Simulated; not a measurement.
Input and command of a calculation (plane waves; scalar-relativistic PAW potentials unless the input names others):

```yaml
crystal:
  lattice:
    - [2.5150981663, 0.0, 0.0]
    - [-1.2575490831, 2.178138905, 0.0]
    - [0.0, 0.0, 28.0]
  atoms:
    - { symbol: C, position: [0.3333333333, 0.6666666667, 0.5] }
    - { symbol: C, position: [0.6666666667, 0.3333333333, 0.5] }
  periodic: [true, true, false]
basis:
  ecutwfc: 420
kpoints:
  mp_grid: { grid: [1, 1, 1] }
hamiltonian:
  xc: pbe
  dispersion: d3bj
scf:
  occupations: { method: gaussian, width: 0.1 }
  max_iter: 75
output:
  forces: true
  eigenvalues: true
  stress: true
relax:
  adjacent_minimum: "off"
  f_tol: 0.01
  max_steps: 40
```

```bash
dft run input.yaml --threads 1 --pin off --max-ram 2560MiB --backend cpu --events-out ev --progress --plain --runs-dir out
```

Abridged log:
```
Warning: output.stress: scf.convergence.dr2_threshold = 1e-7 eV (the SCF's general default) is looser than the 2e-10 eV advised for a printed stress (1e-10 eV for each atom of the cell: 2). ...
The last accepted step is kept in <dir> (removed where the run ends without a failure and the disk answers)
Pseudopotentials: kind: paw
Pseudopotential: C, paw, valence charge 4, recommended cutoff 420 eV (normal)
Functional definition: PBE
Crystal: 2 atoms, lattice volume = 153.391 Å³
Basis set: ecut = 420 eV, 3027 PW (Γ), exchange–correlation on 36×36×384 points (8 copies of the dense FFT grid, shifted against one another)
Bands: 8, of which v1, the nominal top of the filled ones, is band 4 counted from 1 (3 counted from 0)
Symmetry: 24 space group operations
Space group: P6/mmm (ITA 191), of the structure as read, at distance tolerance 5.4e-5 Å
k-points: 1
Initial density: superposition of atomic densities (neutral atoms: chi_scale 0, normalization atom), corrected by the library's trained network
Initial wavefunctions: pseudopotential atomic-orbital guess
Functional: x = pbe(κ = 0.804, μ = 0.21951497), c = pbe(β = 0.06672455)
SCF iter   1: F=—  HF=-495.443749 eV  |F-HF|=—  |Δ(HF+E_count)|=         —  Δρ=3.39e-2  dr2=6.63e-1  ethr=1.77e-3  ⟨swp⟩=6.0  Hψ=64  notcnv=0
SCF iter   2: F=—  HF=-495.319544 eV  |F-HF|=—  |Δ(HF+E_count)|=   1.24e-1  Δρ=1.58e-2  dr2=1.24e-1  ethr=1.77e-3  ⟨swp⟩=2.0  Hψ=21  notcnv=0
SCF iter   3: F=—  HF=-495.316507 eV  |F-HF|=—  |Δ(HF+E_count)|=   3.04e-3  Δρ=1.61e-3  dr2=1.15e-3  ethr=1.55e-3  ⟨swp⟩=3.0  Hψ=16  notcnv=0
SCF iter   4: F=—  HF=-495.316906 eV  |F-HF|=—  |Δ(HF+E_count)|=   4.00e-4  Δρ=1.04e-4  dr2=7.14e-6  ethr=1.44e-5  ⟨swp⟩=3.0  Hψ=17  notcnv=0
SCF iter   5: F=—  HF=-495.316937 eV  |F-HF|=—  |Δ(HF+E_count)|=   3.08e-5  Δρ=8.41e-6  dr2=4.80e-8  ethr=8.93e-8  ⟨swp⟩=3.0  Hψ=14  notcnv=0
SCF iter   6: F=-495.316937 eV  HF=-495.316937 eV  |F-HF|=2.01e-9  |Δ(HF+E_count)|=   7.32e-8  Δρ=1.49e-6  dr2=1.61e-9  ethr=6.00e-10  ⟨swp⟩=10.0  Hψ=61  notcnv=0
SCF iter   7: F=-495.316937 eV  HF=-495.316937 eV  |F-HF|=6.20e-12  |Δ(HF+E_count)|=   2.34e-9  Δρ=5.58e-8  dr2=4.05e-12  ethr=2.01e-11  ⟨swp⟩=2.0  Hψ=24  notcnv=0
SCF 1 converged in 7 iterations: F = -495.316937 eV  dr2 = 4.05e-12
relax step   1: F+E_penalty+E_count = -495.31693717 eV  Δ(F+E_penalty+E_count) = +0.000e0 eV  max|allowed force component| = 1.086e-24 eV/Å  Δτ_max = 0.0000 Å  (7 SCF iters, accepted)
SCF converged after 7 iterations
Free energy (F): -495.316937 eV
Harris-Foulkes:  -495.316937 eV  (|F-HF|=6.20e-12)
Internal energy: -495.316937 eV  (E = F + TS)
E sigma→0 (E₀):  -495.316937 eV
Fermi energy:    -4.188964 eV
  E_disp       = -0.174071  (pairwise vdW)
--- Forces (eV/Å), atoms counted from 1 ---
  atom   1  C      0.00000000     0.00000000     0.00000000
  atom   2  C      0.00000000     0.00000000     0.00000000
--- 2D stress c σ (N/m, compression-positive) ---
        2.085878       0.000000       0.000000
        0.000000       2.085878       0.000000
        0.000000       0.000000       0.000000
  P = ½ c Tr σ = 2.0859 N/m
  ° read free of the cell's end (the report's vacuum.weakly_bound_levels)
--- Relaxed structure (1 steps of the walk, 1 accepted, 0 SCFs on fresh bases) ---
  F+E_penalty+E_count = -495.31693717 eV   max|allowed force component| = 1.086e-24 eV/Å
  cell:  # Å, volume = 153.3905 Å³
    - [2.51509816, 0.0, 0.0]
    - [-1.25754908, 2.17813890, 0.0]
    - [0.0, 0.0, 28.0]
  atoms:
    - { symbol: C, position: [0.33333333, 0.66666666, 0.5] }
    - { symbol: C, position: [0.66666666, 0.33333333, 0.5] }
```

**Question.** What should be changed?

**Answer.** The fault is one k-point for a small cell (kpoints.mp_grid.grid: [18, 18, 1] → [1, 1, 1], the first being the value of the sound run). Setting it back cures it. The run converged all the same, with an energy at zero smearing 3.3 eV/atom above the reference's, largest force 0.000 eV/Å, gap on the mesh 5.97 eV, so convergence alone doesn't show that an input is right. A reference run from the same start on usual settings converged, and the end of its own relaxation has largest force 0.000 eV/Å, no gap on the mesh.

Time: 2.5 s on 1 thread of Intel(R) Xeon(R) Processor @ 2.50GHz (Skylake/Cascade Lake), with other jobs on the host, peak memory 0.32 GiB.